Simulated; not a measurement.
**K2PdI4: reading a single point**

```xyz
7
Lattice="7.8516 0.1312 0.0979 0.1312 7.9365 0.0358 0.0569 0.0208 4.5212" Properties=species:S:1:pos:R:3 pbc="T T T"
I     2.0512    1.7832    4.4597
I     6.1810    1.9491    0.1952
I     6.3245    6.1552    0.1159
I     2.0058    6.0496    0.1405
Pd    0.0329    0.1407    0.0768
K     3.8693    7.7741    2.4297
K     0.2502    3.9675    2.2700
```

Method: PBE, no spin polarisation; PAW, plane waves to 420 eV, 3×3×4 (shifted by 0.5, 0, 0 steps) mesh, fermi-dirac occupations (width 0.1 eV), atoms fixed.

Task: Which atom feels the largest force, and which way?

Result: The largest is on Pd5: 3.38 eV/Å, components (1.71, -2.92, -0.09). It makes 165° with the line to a nearest neighbour, I2 at 2.39 Å, pointing away from it.

Task: What do density and ELF say about some of the short contacts?

Result: I–Pd at 2.39 Å: least valence density 0.72 e/Å³ and ELF 0.47 there. K–I at 3.30 Å: least valence density 0.10 e/Å³ and ELF 0.07 there, a closed-shell (ionic or weak) contact. These are pseudo-fields; inside the PAW spheres they differ from the all-electron ones.

Task: Is the cell too large or too small?

Result: The pressure is 3.0 GPa (compression positive), so with the atoms held at these fractions the cell would first expand; the forces are large, so a full relaxation may end otherwise. The principal stresses 1.4, 2.6, 4.8 GPa differ, so its shape would change too.

Task: What is the character of the valence top and the conduction bottom?

Result: Within 0.7 eV of the edges, the states project mainly on I p (68 %) and Pd d (30 %) below the gap and on I p (63 %) and Pd d (31 %) above it.

Task: Is there a gap, and of what kind?

Result: The gap on the k mesh is 1.03 eV; the mesh may miss the band edges, so the true gap of this level can be smaller.

Origin: a cell with some sites substituted, so it need not be a known compound. Caveats: the exchange-correlation potential is rough where the density is thin; an odd or shifted mesh can miss the band edges, so this level's true gap may be smaller; no spin-orbit coupling, which can shift this gap by tenths of an eV; atoms or cell far from equilibrium.

Cost: 46 s on 2 threads of Arm Neoverse N1 (shared host), peak memory 0.69 GiB (start from a saved density). The time holds forces, stress, DOS, ELF.
